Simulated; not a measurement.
**ZrS2: a single-point run**

The task is a single-point run on ZrS2. The structure is shown as the input types it. The cell is built on a prototype (CdCl2 type) and needn't be the phase found in nature.

Computed with an electronic-structure code (density functional or hybrid calculation with the settings of its input, plane waves (as first typed), unless a step's input says otherwise).

3 further runs of the same task are left out: 1 for a known fault of the program, 2 that didn't finish.

## 1. The system as given

The structure is trigonal, space group R-3m (No. 166). The conventional cell has a = 3.679 Å, b = 3.679 Å, c = 17.968 Å, α = 90.00°, β = 90.00°, γ = 120.00°. Around Zr (site symmetry -3m) lie 6 S at 2.57 Å. Around S (site symmetry 3m) lie 3 Zr at 2.57 Å.

Coordinates:

```xyz
3
Lattice="1.8395 1.0620 5.9894 -1.8395 1.0620 5.9894 0.0000 -2.1240 5.9894" Properties=species:S:1:pos:R:3 pbc="T T T"
Zr    0.0000    0.0000    0.0000
S     0.0000    0.0000    4.5501
S     0.0000    0.0000   13.4180
```

## 2. The calculation

input.yaml reads:

```yaml
crystal:
  lattice:
    - [1.8394582235, 1.0620117005, 5.9893517699]
    - [-1.8394582235, 1.0620117005, 5.9893517699]
    - [0.0, -2.124023401, 5.9893517699]
  atoms:
    - { symbol: Zr, position: [0.0, 0.0, 0.0] }
    - { symbol: S, position: [0.2532313292, 0.2532313292, 0.2532313292] }
    - { symbol: S, position: [0.7467686708, 0.7467686708, 0.7467686708] }
kpoints:
  mp_grid: { grid: [6, 6, 6] }
hamiltonian:
  xc: pbe
scf:
  occupations: { method: fixed }
  n_extra_bands: 4
  convergence: { dr2_threshold: 1.0 }
  max_iter: 53
output:
  forces: true
  stress: true
  eigenvalues: true
```

The run is started by

```sh
$ dft run input.yaml --threads 4 --pin off --max-ram 3686MiB --backend cpu --events-out ev --progress --plain --runs-dir out
```

Q: Will this input give a usable result? If not, why, and what should change?

The run converged and reported no error, with warnings (force scf threshold loose, stress scf threshold loose). Its log warns: «scf.convergence.dr2_threshold = 1e0 eV is looser than this run's default, which is 1e-7 eV or tighter. The error in the forces grows as the threshold's square root ...»

The threshold asked is loose, but the program put off the close and ended at dr2 = 5.9e-8, so little accuracy was lost here.

The test: delete scf.convergence.dr2_threshold (the default then holds).

Timing: of two timed runs behind this (inputs of 3 atoms), the shorter needed 1.1 s of wall time and the longer 1.2 s, on 4 threads (processor not recorded). Among them: PBE single point, 1.1 s. The program was a development build.
